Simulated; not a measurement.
Two states of CrCdF6

```
Cd Cr F
1.0
     2.50875    4.28239    0.12914
    -2.67384    4.37770    0.09502
     0.08618   -2.76856    4.56787
Cd Cr F
1 1 6
Direct
  0.50422 0.51886 0.48159
  0.99262 0.98189 0.97750
  0.23169 0.63555 0.78463
  0.92306 0.17449 0.75841
  0.61878 0.93524 0.79356
  0.80738 0.37302 0.27180
  0.06213 0.76961 0.23397
  0.37394 0.07900 0.24169
```

The numbers come from plane-wave PAW DFT: r2SCAN, with U_eff = 1.59 eV on Cr d, V = 0.42 eV between Cr d and F p within 2.012 Å (all-electron-ortho-atomic projectors), 500 eV, 4×4×4 (shifted by 0.5, 0, 0 steps) k points, fermi-dirac occupations (width 0.1 eV). Nothing was relaxed.

State A: Cr2 up (collinear spin). State B: no moments (no spin polarisation).

**Question.** Compare the two self-consistent states.

**Answer.** State A is lower by 250.7 meV an atom at zero smearing; in free energy at this smearing B lies +243.6 meV an atom from A.

| state | free energy (meV/atom) | largest moment in a small sphere (μB) | net moment (μB/cell) | gap on mesh (eV) | pressure (GPa) | largest force (eV/Å) |
| --- | --- | --- | --- | --- | --- | --- |
| A | 0.0 | 1.52 | 2.00 | 1.47 | 4.6 | 5.23 |
| B | 243.6 | 0.00 | 0.00 | 0.35 | 3.9 | 4.98 |

Origin: a strained cell with displaced atoms, so it need not be a known compound. Caveats: an odd or shifted mesh can miss the band edges, so this level's true gap may be smaller; atoms or cell far from equilibrium.

Run times: of two timed runs behind this (inputs of 8 atoms), the shorter took 67 s of wall time and the longer 2.3 min, on one thread (processor not recorded). Launch command: `dft run input.yaml --threads 1 --pin off --max-ram 2560MiB --backend cpu --events-out ev --progress --plain --runs-dir out`. The program was a development build.
